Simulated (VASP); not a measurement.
# BN: MP2 energy, by NBANDSHIGH

BN, P1 (no. 1), 2 atoms in the cell. HF, MP2; PAW potentials N_GW, B_GW (PBE set).

| NBANDSHIGH | MP2 correlation energy (eV) | Exchange part of the second-order energy (eV) | Total energy in Hartree-Fock (eV) | Total energy in MP2 (eV) | Time (s) |
|---|---|---|---|---|---|
| 8 | -1.933 | 0.959 | -26.891 | -28.825 | 4.4 |
| 16 | -3.792 | 1.900 | -26.891 | -30.684 | 4.5 |
| 28 | -4.830 | 2.586 | -26.891 | -31.721 | 4.4 |
| 44 | -5.368 | 2.901 | -26.891 | -32.259 | 4.3 |
| 64 | -5.634 | 3.070 | -26.891 | -32.526 | 4.9 |
| 100 | -5.807 | 3.162 | -26.891 | -32.698 | 4.5 |

Limits: The primitive cell is sampled at Gamma alone, so every total energy is off by electronvolts; only differences at like settings carry meaning.

## Input of the first row

INCAR.step1:
```
SYSTEM = BN
  ALGO = Normal
  EDIFF = 1E-6
  ENCUT = 450
  GGA = PE
  ISMEAR = 0
  ISYM = -1
  LASPH = .TRUE.
  LCHARG = .FALSE.
  LREAL = .FALSE.
  LWAVE = .TRUE.
  PREC = Accurate
  SIGMA = 0.001
```

INCAR.step2, as INCAR.step1 but for:
```
- ALGO = Normal
- EDIFF = 1E-6
+ AEXX = 1.0
+ AGGAC = 0.0
+ ALDAC = 0.0
+ ALGO = All
+ EDIFF = 1E-7
+ HFRCUT = -1
+ LHFCALC = .TRUE.
+ PRECFOCK = Fast
```

INCAR.step3, as INCAR.step2 but for:
```
- ALGO = All
- EDIFF = 1E-7
+ ALGO = Exact
+ EDIFF = 1E-8
+ NBANDS = 373
+ NELM = 1
```

INCAR.step4, as INCAR.step3 but for:
```
- ALGO = Exact
- EDIFF = 1E-8
- NBANDS = 373
- NELM = 1
+ ALGO = MP2NO
+ LAPPROX = .TRUE.
+ NBANDS = 376
```

INCAR.step5, as INCAR.step4 but for:
```
- ALGO = MP2NO
- LAPPROX = .TRUE.
- NBANDS = 376
+ ALGO = Subrot
+ NBANDS = 8
+ NBANDSHIGH = 8
+ NELM = 1
```

INCAR.step6, as INCAR.step5 but for:
```
- ALGO = Subrot
- HFRCUT = -1
- LWAVE = .TRUE.
- NELM = 1
+ ALGO = MP2
+ LMAXFOCKAE = 4
+ LWAVE = .FALSE.
```

KPOINTS:
```
k-points
0
Gamma
  1 1 1
```

POSCAR:
```
BN
1.0
    2.5080409239      0.0000000000      0.0000000000
   -1.2467107647      2.1762310413      0.0000000000
   -0.6306650796     -1.0881155206      3.0225400000
N B
1 1
Direct
    0.6685060000      0.3323850000      0.9849990000
    0.9796430000      0.9834990000      0.0018060000
```

Commands (each step's output is kept before the next begins):
```
cat potpaw_PBE.64/N_GW/POTCAR potpaw_PBE.64/B_GW/POTCAR > POTCAR
cp INCAR.step1 INCAR
mpirun -np 4 vasp_std > vasp.out
cp INCAR.step2 INCAR
mpirun -np 4 vasp_std > vasp.out
cp INCAR.step3 INCAR
mpirun -np 4 vasp_std > vasp.out
cp INCAR.step4 INCAR
mpirun -np 4 vasp_std > vasp.out
cp WAVECAR.FNO WAVECAR
cp INCAR.step5 INCAR
mpirun -np 4 vasp_std > vasp.out
cp INCAR.step6 INCAR
mpirun -np 4 vasp_std > vasp.out
```

Changes of the last row against the first:
```
(steps 5 and 6)
- NBANDS = 8
- NBANDSHIGH = 8
+ NBANDS = 100
+ NBANDSHIGH = 100
```

VASP 6.6.1 took 4.4 s on 4 cores (Intel Xeon 6975P-C (Granite Rapids)), a shared host.
